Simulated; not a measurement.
All numbers below come from DFT PBE, scalar-relativistic, plane waves, PAW. All cells share a 420 eV cutoff and Γ-centred k meshes spaced at most about 0.3 Å⁻¹ (about 0.25 or finer for metals, 2π included). No spin polarisation.

All energies are static (0 K, no zero-point motion).

Compare these two cells of Ge₅Br, each relaxed at this level.

A.

```cif
data_structure
_symmetry_space_group_name_H-M 'P6/mmm'
_symmetry_Int_Tables_number 191
_cell_length_a 4.5430
_cell_length_b 4.5430
_cell_length_c 7.8592
_cell_angle_alpha 90.000
_cell_angle_beta 90.000
_cell_angle_gamma 120.000
_cell_volume 140.47
loop_
_atom_site_label
_atom_site_type_symbol
_atom_site_symmetry_multiplicity
_atom_site_Wyckoff_symbol
_atom_site_fract_x
_atom_site_fract_y
_atom_site_fract_z
_atom_site_occupancy
Ge1 Ge 4 h 0.66667 0.33333 0.80977 1
Ge2 Ge 1 a 0.00000 0.00000 0.00000 1
Br1 Br 1 b 0.00000 0.00000 0.50000 1
```

B.

```cif
data_structure
_symmetry_space_group_name_H-M 'Cmmm'
_symmetry_Int_Tables_number 65
_cell_length_a 4.1208
_cell_length_b 15.8315
_cell_length_c 4.0959
_cell_angle_alpha 90.000
_cell_angle_beta 90.000
_cell_angle_gamma 90.000
_cell_volume 267.21
loop_
_atom_site_label
_atom_site_type_symbol
_atom_site_symmetry_multiplicity
_atom_site_Wyckoff_symbol
_atom_site_fract_x
_atom_site_fract_y
_atom_site_fract_z
_atom_site_occupancy
Ge1 Ge 4 i 0.50000 0.18669 0.00000 1
Ge2 Ge 2 c 0.50000 0.00000 0.50000 1
Ge3 Ge 4 j 0.00000 0.18278 0.50000 1
Br1 Br 2 a 0.00000 0.00000 0.00000 1
```

Task: Which is lower in energy, and by how much?

Result: A is lower, by 41 meV/atom. A has space group P6/mmm (No. 191), 23.4 Å³/atom and no gap on its mesh; B has space group Cmmm (No. 65), 22.3 Å³/atom and no gap. Counting Ge atoms around Br (those within 1.25 times the shortest such distance or 1.15 times the sum of covalent radii; a plus sign parts nearer from farther groups; the shortest distance is added where it is long for a bond), A has Br 12+2 from 3.6 Å and B has Br 4+8 from 2.9 Å. A holds Ge–Ge nets (shortest 2.62 Å); in B the shortest Ge–Ge distance is 2.87 Å, near bonding range too. Even the lower one lies +0.26 eV/atom against the reference forms of the elements (uncorrected), so neither is stable at this level. In A, Ge on a site of symmetry 3m has 3 Ge at 2.62 Å, 4 Ge at 2.99–3.02 Å and 3 Br at 3.58 Å; Ge on a site of symmetry 6/mmm is surrounded by 12 Ge at 3.02 Å and 2 Br at 3.93 Å; Br is surrounded by 12 Ge at 3.58 Å and 2 Ge at 3.93 Å (long contacts). In B, around Ge on a site of symmetry m2m lie 8 Ge at 2.87–2.91 Å; Ge on a site of symmetry mmm is surrounded by 4 Br at 2.91 Å; around Br lie 4 Ge at 2.91 Å and 8 Ge at 3.55–3.60 Å; 1 more site not described. Both come from invented guesses. The lowest form computed isn't among them: it has space group P-6m2 (No. 187), 25.0 Å³/atom and lies 64 meV/atom below the best shown.

Weakly bound directions are ill-defined at this level, which has no dispersion term (P6/mmm, Cmmm), and this can change margins and order among such cells. Cells relaxed within their symmetry can be saddle points. Some candidate types were left out of the draw beforehand, so a known form may be missing.
